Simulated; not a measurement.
CsBr: frozen-core PAW against all-electron methods

```
Cs Br
1.0
     0.00000    4.09707    4.09707
     4.09707    0.00000    4.09707
     4.09707    4.09707    0.00000
Cs Br
1 1
Direct
  0.00000 0.00000 0.00000
  0.25000 0.25000 0.25000
```

Atoms are numbered in the order listed.

The cell was built from the zincblende type and relaxed in the same program, and has space group F-43m; it needn't be a known or the stable phase.

Spin–orbit coupling is left out, though it moves levels of the heavy atoms by tenths of an eV or more.

All numbers are computed: DFT, PBE, PAW with the program's default frozen-core files, scalar-relativistic; DFT, PBE, all-electron PAW with datasets made for the crystal, scalar-relativistic; DFT, PBE, all-electron LAPW, scalar-relativistic.

For PAW: a Γ-centred 11×11×11 k mesh, Fermi–Dirac smearing of 0.08 eV, cutoff 420 eV, no spin polarisation. The crystal-made all-electron datasets (AE datasets) take a cutoff of 160 eV at this cell. LAPW targets a basis error of 0.25 meV/atom. The runs share mesh, smearing and spin set-up. Plane-wave (PAW) pressures include the program's estimate of the Pulay term.

Stress and pressure are positive in compression.

Levels count from the top of the valence band.

```
                      quantity     PAW  AE datasets    LAPW
                pressure (GPa)    0.00         0.00    0.00
                 band gap (eV)   3.965        3.965   3.965
highest filled level at Γ (eV)  -0.183       -0.183  -0.183
  lowest empty level at Γ (eV)   3.965        3.965   3.965
highest filled level at K (eV)  -0.032       -0.032  -0.032
  lowest empty level at K (eV)   5.562        5.562   5.562
highest filled level at U (eV)  -0.032       -0.032  -0.032
  lowest empty level at U (eV)   5.562        5.562   5.562
```

Timing: 3 timed runs behind this (inputs of 2 atoms) took 19 to 49 s of wall time each, on one thread (processor not recorded). The program was a development build.
